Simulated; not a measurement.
**Relaxation of NiBi (NiAs-type structure), step by step**

Level of theory: DFT, PBE, scalar-relativistic, collinear spin; plane waves to 420 eV with PAW datasets, 10×10×6 k-mesh, Gaussian smearing of 0.05 eV; PAW files: the program's generated set soft_2.

The start was a prototype's sites filled with these elements, not a measured cell.

```yaml
crystal:
  lattice:
    - [4.0529781945, 0.0, 0.0]
    - [-2.0264890973, 3.5099820774, 0.0]
    - [0.0, 0.0, 5.6488593571]
  atoms:
    - { symbol: Ni, position: [0.0, 0.0, 0.0], spin: 0.8 }
    - { symbol: Ni, position: [0.0, 0.0, 0.5], spin: 0.8 }
    - { symbol: Bi, position: [0.3333333333, 0.6666666667, 0.25] }
    - { symbol: Bi, position: [0.6666666667, 0.3333333333, 0.75] }
basis:
  ecutwfc: 420
  ecutrho_ratio: 4
kpoints:
  mp_grid: { grid: [10, 10, 6] }
hamiltonian:
  xc: pbe
scf:
  occupations: { method: gaussian, width: 0.05 }
output:
  forces: true
  stress: true
  eigenvalues: true
  populations: true
magnetization:
  spin_polarized: true
relax:
  f_tol: 0.01
  max_steps: 60
  cell: { stress_tol: 0.04 }
```

Launched as:
```sh
dft run input.yaml --threads 2 --pin off --max-ram 2662MiB --backend cpu --events-out ev --progress --plain --runs-dir out
```

Positions (Å) and forces (eV/Å) at the first step:

```xyz
4
Lattice="4.053 0.000 0.000 -2.026 3.510 0.000 0.000 0.000 5.649" Properties=species:S:1:pos:R:3:forces:R:3 pbc="T T T"
Ni    0.000    0.000    0.000    0.000    0.000    0.000
Ni    0.000    0.000    2.824    0.000    0.000    0.000
Bi    0.000    2.340    1.412    0.000    0.000    0.000
Bi    2.026    1.170    4.237    0.000    0.000    0.000
```

Task: Where does the relaxation end?

Result: After 5 further evaluations the energy is 22.6 meV/atom lower and the largest force component 0.000 eV/Å; space group P6_3/mmc.
```xyz
4
Lattice="4.182 0.000 0.000 -2.091 3.621 0.000 0.000 0.000 5.247" Properties=species:S:1:pos:R:3 pbc="T T T"
Ni    0.000    0.000    0.000
Ni    0.000    0.000    2.623
Bi    0.000    2.414    1.312
Bi    2.091    1.207    3.935
```

The course:

```tsv
step	E − E(end) (meV/atom)	largest force component (eV/Å)	P (GPa)	a (Å)	b (Å)	c (Å)	accepted
1	22.63	0.000	-0.79	4.053	4.053	5.649	yes
2	3.17	0.000	0.42	4.121	4.121	5.377	yes
3	0.31	0.000	-0.30	4.204	4.204	5.211	yes
4	-0.11	0.000	0.02	4.180	4.180	5.250	yes
5	-0.12	0.000	0.00	4.182	4.182	5.247	yes
6	0.00	0.000	0.00	4.182	4.182	5.247	yes
```

Late in the path the plane-wave basis is renewed for the changed cell, which shifts energy and pressure at the same geometry (Pulay error), so rows before the renewal hold an offset.

Step 4 in full:

```xyz
4
Lattice="4.180 0.000 0.000 -2.090 3.620 0.000 0.000 0.000 5.250" Properties=species:S:1:pos:R:3:forces:R:3 pbc="T T T"
Ni    0.000    0.000    0.000    0.000    0.000    0.000
Ni    0.000    0.000    2.625    0.000    0.000    0.000
Bi    0.000    2.413    1.313    0.000    0.000    0.000
Bi    2.090    1.207    3.938    0.000    0.000    0.000
```

Run time: 100 s on 2 threads of Arm Neoverse V1, on a shared host, peak memory 0.58 GiB.

For elements this heavy, spin–orbit coupling would shift levels and gaps; it isn't included here.
